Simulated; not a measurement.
## ThN in the PbO-type structure

Computed with an electronic-structure code (plane waves, PAW, 420 eV cutoff): PBE, scalar-relativistic, no spin polarisation, Γ-centred 8×8×6 mesh, 0.05 eV Gaussian smearing. The datasets are the program's generated set soft_2.

```
Th N
1.0
     4.16154    0.00000    0.00000
     0.00000    4.16154    0.00000
     0.00000    0.00000    5.95801
Th N
2 2
Direct
  0.50000 0.00000 0.18399
  0.00000 0.50000 0.81601
  0.00000 0.00000 0.00000
  0.50000 0.50000 0.00000
```

The start was a prototype's sites filled with these elements. The Crystallography Open Database lists the compound in space group Fm-3m (rock salt), so this is a trial structure.

**Question.** Which orbitals carry the states at the Fermi level, and how many states are there?

**Answer.** Within 0.1 eV of it: Th 6d 66 %, Th 5f 12 %, Th 7s 12 % (shares among the projected shells). The density of states at the Fermi level is about 3.1 states/eV per cell, averaged over 0.3 eV.

Density of states (tetrahedra, averaged over 0.3 eV; states/eV per cell of 4 atoms; energy in eV from the Fermi level; projections on Löwdin-orthogonalised atomic orbitals, summed over sites):

| E | total | Th 5f | Th 6d | N 2p | Th 7s | Th 6p |
| --- | --- | --- | --- | --- | --- | --- |
| -5.20 | 0.3 | 0.0 | 0.1 | 0.2 | 0.0 | 0.0 |
| -4.90 | 1.3 | 0.1 | 0.4 | 0.7 | 0.1 | 0.0 |
| -4.60 | 3.5 | 0.2 | 0.9 | 1.9 | 0.3 | 0.1 |
| -4.30 | 4.9 | 0.2 | 1.4 | 2.8 | 0.3 | 0.1 |
| -4.00 | 4.2 | 0.2 | 1.2 | 2.5 | 0.2 | 0.1 |
| -3.70 | 10.5 | 0.5 | 3.1 | 6.2 | 0.1 | 0.5 |
| -3.40 | 5.4 | 0.4 | 1.4 | 3.4 | 0.1 | 0.2 |
| -3.10 | 2.1 | 0.2 | 0.4 | 1.3 | 0.1 | 0.1 |
| -2.80 | 2.9 | 0.4 | 0.4 | 1.9 | 0.1 | 0.1 |
| -2.50 | 2.8 | 0.5 | 0.2 | 1.9 | 0.0 | 0.1 |
| -2.20 | 2.1 | 0.4 | 0.1 | 1.5 | 0.0 | 0.1 |
| -1.90 | 0.0 | 0.0 | 0.0 | 0.0 | 0.0 | 0.0 |
| -1.60 | 0.1 | 0.0 | 0.0 | 0.0 | 0.0 | 0.0 |
| -1.30 | 0.2 | 0.0 | 0.0 | 0.0 | 0.1 | 0.0 |
| -1.00 | 0.5 | 0.0 | 0.1 | 0.1 | 0.3 | 0.0 |
| -0.70 | 0.9 | 0.1 | 0.2 | 0.1 | 0.4 | 0.0 |
| -0.40 | 2.2 | 0.2 | 0.8 | 0.2 | 0.7 | 0.1 |
| -0.10 | 3.3 | 0.3 | 1.9 | 0.2 | 0.5 | 0.1 |
| 0.20 | 2.8 | 0.5 | 1.7 | 0.2 | 0.1 | 0.0 |
| 0.50 | 2.1 | 0.5 | 1.2 | 0.1 | 0.1 | 0.0 |
| 0.80 | 2.7 | 1.0 | 1.3 | 0.1 | 0.1 | 0.0 |
| 1.10 | 3.3 | 1.6 | 1.3 | 0.1 | 0.1 | 0.0 |
| 1.40 | 5.3 | 3.5 | 1.4 | 0.1 | 0.1 | 0.0 |
| 1.70 | 4.6 | 3.5 | 0.8 | 0.1 | 0.0 | 0.0 |
| 2.00 | 14.6 | 12.2 | 2.0 | 0.1 | 0.1 | 0.0 |
| 2.30 | 18.7 | 16.2 | 2.1 | 0.2 | 0.1 | 0.0 |
| 2.60 | 20.4 | 18.1 | 1.9 | 0.1 | 0.1 | 0.0 |
| 2.90 | 11.3 | 8.7 | 2.3 | 0.1 | 0.1 | 0.0 |
| 3.20 | 6.7 | 4.1 | 2.2 | 0.2 | 0.1 | 0.0 |
| 3.50 | 6.2 | 4.2 | 1.1 | 0.4 | 0.2 | 0.0 |
| 3.80 | 8.0 | 4.7 | 1.7 | 0.9 | 0.5 | 0.0 |

A formal count (Th⁴⁺, N³⁻) leaves 1 electron a formula unit beyond the anions' closed shells. It goes into the bands above the anion p states, which fits the metal found.

Spin–orbit coupling, which matters for such heavy elements, is left out.

A run of the PBE single point behind this (4 atoms in its input) needed 41 s (wall time) on 2 threads of Arm Neoverse V1, with a peak memory of 0.55 GiB. Launch command: `dft run input.yaml --threads 2 --pin off --max-ram 3072MiB --backend cpu --events-out ev --progress --plain --runs-dir out`. The host was shared, and the program was a development build.
